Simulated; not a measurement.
**Is this Nb₃MoS₈ structure stable?**

The structure comes from a generated guess, relaxed at this level; another structure or a mixture of phases may lie lower.

These are results of DFT PBE, scalar-relativistic, plane waves, PAW, not measurements. Cutoff 420 eV, Γ-centred 12×12×2 mesh (12-atom cell), Gaussian smearing of 0.10 eV, no spin polarisation.

```
CELL_PARAMETERS angstrom
3.34213 0.00000 0.00000
-1.67106 2.89437 0.00000
0.00000 0.00000 26.34706
ATOMIC_POSITIONS crystal
Nb 0.00000 0.00000 0.75244
Nb 0.00000 0.00000 0.24756
Nb 0.00000 0.00000 0.50000
Mo 0.00000 0.00000 0.00000
S 0.33333 0.66667 0.81151
S 0.33333 0.66667 0.05712
S 0.33333 0.66667 0.30664
S 0.33333 0.66667 0.55907
S 0.66667 0.33333 0.94288
S 0.66667 0.33333 0.18849
S 0.66667 0.33333 0.44093
S 0.66667 0.33333 0.69336
```

Energies over the elements count from the elements' standard structures at the same level, with no fitted energy shifts.

Q: These tests were run: energy against the elements; random kick, then relaxation without symmetry; phonons at Γ. What do they show?

A:

```tsv
test	result
energy against the elements	−0.92 eV/atom
random kick, then relaxation without symmetry	returns
phonons at Γ	lowest optical mode 7 cm⁻¹
```

It fails none of these tests. Other phases of the system weren't compared here, so this isn't yet thermodynamic stability. Phonons away from Γ weren't computed.

Weakly bound directions are ill-defined at this level, which has no dispersion term. An odd number of electrons in the primitive cell allows no gap without spin; a larger cell or a magnetic state could open one. The reference form of S is held partly by dispersion forces, which this level lacks. The kick test ran on a coarse mesh. The run for the phonons used a 12×12×2 k mesh and Fermi–Dirac smearing of 0.15 eV.

Wall time of the runs, where recorded: PBE single point (12 atoms), 20 s; PBE cell relaxation (2 runs, 12 atoms), 59 s to 2.6 min each; PBE phonon run, 19 min. They ran on 4 threads of Intel Xeon at 2.5 GHz (Skylake/Cascade Lake). Launch command: `dft run input.yaml --threads 4 --pin off --max-ram 8192MiB --backend cpu --events-out ev --progress --plain --runs-dir out`. Each time covers all that its run computed. The hosts were shared, and the program was a development build.
